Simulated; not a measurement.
# Structures of Mg$_{2}$Al: which is lowest?

Plane-wave DFT with scalar-relativistic PAW potentials, cutoff 420 eV, Γ-centred meshes chosen by cell and gap, Gaussian smearing with energies taken to zero width. Every cell was relaxed (cell and atoms) in a run of its own, within the symmetry of its start. Functional: PBE.

Relaxed structures (starts from databases or built by putting these elements on another compound's sites):
A. P6/mmm, 3 atoms in the computed cell, a = 4.919 Å, c = 2.952 Å; sites (symmetry × multiplicity) Mg -6m2 × 2, Al 6/mmm × 1; start: built
B. P6_3/mmc, 6 atoms in the computed cell, a = 3.088 Å, c = 14.975 Å; sites (symmetry × multiplicity) Mg 3m. × 4, Al -6m2 × 2; start: built

**Question.** Rank them by energy. Could pressure change the order?

**Answer.**
| structure | group | E − E(lowest) (meV/atom) | V (Å³/atom) | gap on mesh (eV) |
| --- | --- | --- | --- | --- |
| B | P6_3/mmc | 0.0 | 20.61 | 0.00 |
| A | P6/mmm | 91 | 20.62 | 0.00 |

B is lowest, 91 meV/atom under A. The two lowest differ in volume by under 3 %, too little for a first-order estimate of what pressure does to that pair (other pairs aren't weighed here); with rigid cells even 3 % in favour of the higher one would need about 23 GPa. Other structures may lie lower than all of these, and vibrations aren't counted.

Time and hardware: of two timed runs behind this (PBE cell relaxation; inputs of 3 to 6 atoms), the shorter took 41 s of wall time and the longer 50 s, on one thread of Arm Neoverse V1. Launch command: `dft run input.yaml --threads 1 --pin off --max-ram 2560MiB --backend cpu --events-out ev --progress --plain --runs-dir out`. The hosts were shared, so the times are rough. The program was a development build.
